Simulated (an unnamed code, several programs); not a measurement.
An ordered 4-atom cell of Ga2AsP on the zincblende lattice (P-4m2), relaxed with r2SCAN in the unnamed code (plane waves, PAW): it is tetragonal, P-4m2 (No. 115); conventional cell a = 3.931 Å, c = 5.553 Å, 21.46 Å³ an atom. Around P lie 4 Ga at 2.38 Å; around Ga lie 2 P at 2.38 Å and 2 As at 2.43 Å; around As lie 4 Ga at 2.43 Å. The cell was then scaled with its shape and fractional coordinates held, which makes it stiffer than a relaxed compression. No spin polarisation and no zero-point or thermal motion; the cell was built from a prototype and may be hypothetical.

| V (Å³/atom) | E (meV/atom) |
| --- | --- |
| 20.169 | 21.54 |
| 20.813 | 5.07 |
| 21.457 | 0.00 |
| 22.744 | 17.33 |

(1) Pass a cubic E = c₀ + c₁u + c₂u² + c₃u³, with u = V − 21.296 Å³, through these points.

(2) Where is the minimum, and what bulk modulus follows?

(3) Predict the energy and the pressure at the withheld volume, 22.100 Å³.

Results:

(1) c₀ = 0.29, c₁ = -3.745, c₂ = 12.228, c₃ = -1.0460 (meV and Å³).

(2) dE/du = 0 at u = +0.156, so V₀ = 21.45 Å³. B = V₀ d²E/dV² = 21.45 × (2c₂ + 6c₃u) = 21.45 × 23.475 = 504 meV/Å³, and 1 meV/Å³ is 0.16022 GPa: 81 GPa. A third-order Birch-Murnaghan fit to all five points gives 21.46 Å³ and 80 GPa.

(3) With u = +0.804: E ≈ 4.64 meV and P = −dE/dV ≈ -2.23 GPa. The run gives 4.57 meV and, from its stress, -2.21 GPa.

Timing: 5 of the runs behind this (r2SCAN single point; inputs of 4 atoms) took 6.6 to 7.8 s of wall time each (median 7.6 s), on 2 threads of Arm Neoverse V2. Launch command: `dft run input.yaml --threads 2 --pin off --max-ram 2764MiB --backend cpu --events-out ev --progress --plain --runs-dir out`. The hosts were shared, so the times are rough. The unnamed code was a development build.
